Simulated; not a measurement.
**MoW₄ and its competing phases**

All numbers below come from an electronic-structure code, DFT PBE, scalar-relativistic, plane waves, PAW. All cells share a 420 eV cutoff and Γ-centred k meshes spaced about 0.3 Å⁻¹ or finer (0.25 for metals, 2π included). No spin polarisation.

Formation energies are uncorrected and refer to the elements' standard structures at the same level.

These are static total energies at zero pressure. For metals, differences of a few meV/atom aren't resolved. Spin–orbit coupling, which can matter for W, is left out.

The competitors are the elements and 1 reference phase of this chemical system (from databases or known types: MoW), relaxed at the same level; other known phases may be missing.

The candidate was reached from: a cell proposed by chemical analogy.

```cif
data_structure
_symmetry_space_group_name_H-M 'I4/m'
_symmetry_Int_Tables_number 87
_cell_length_a 7.1046
_cell_length_b 7.1046
_cell_length_c 3.1832
_cell_angle_alpha 90.000
_cell_angle_beta 90.000
_cell_angle_gamma 90.000
_cell_volume 160.67
loop_
_atom_site_label
_atom_site_type_symbol
_atom_site_symmetry_multiplicity
_atom_site_Wyckoff_symbol
_atom_site_fract_x
_atom_site_fract_y
_atom_site_fract_z
_atom_site_occupancy
Mo1 Mo 2 a 0.00000 0.00000 0.00000 1
W1 W 8 h 0.09983 0.70017 0.50000 1
```

The lowest competing mixture at this composition:

| phase | space group | source | share of atoms | ΔE_f (eV/atom) |
| --- | --- | --- | --- | --- |
| W | - | element | 0.6000 | 0.000 |
| MoW | Cmmm (No. 65) | Materials Project | 0.4000 | -0.002 |

Question: What are the hull's energy here, the candidate's formation energy and its margin?

Answer: The hull lies at -0.001 eV/atom, the weighted sum of the last column. The candidate has -0.001 eV/atom, which is level with it within the noise. The candidate matches no cell in the subsets of the Crystallography Open Database and the Materials Project at hand.
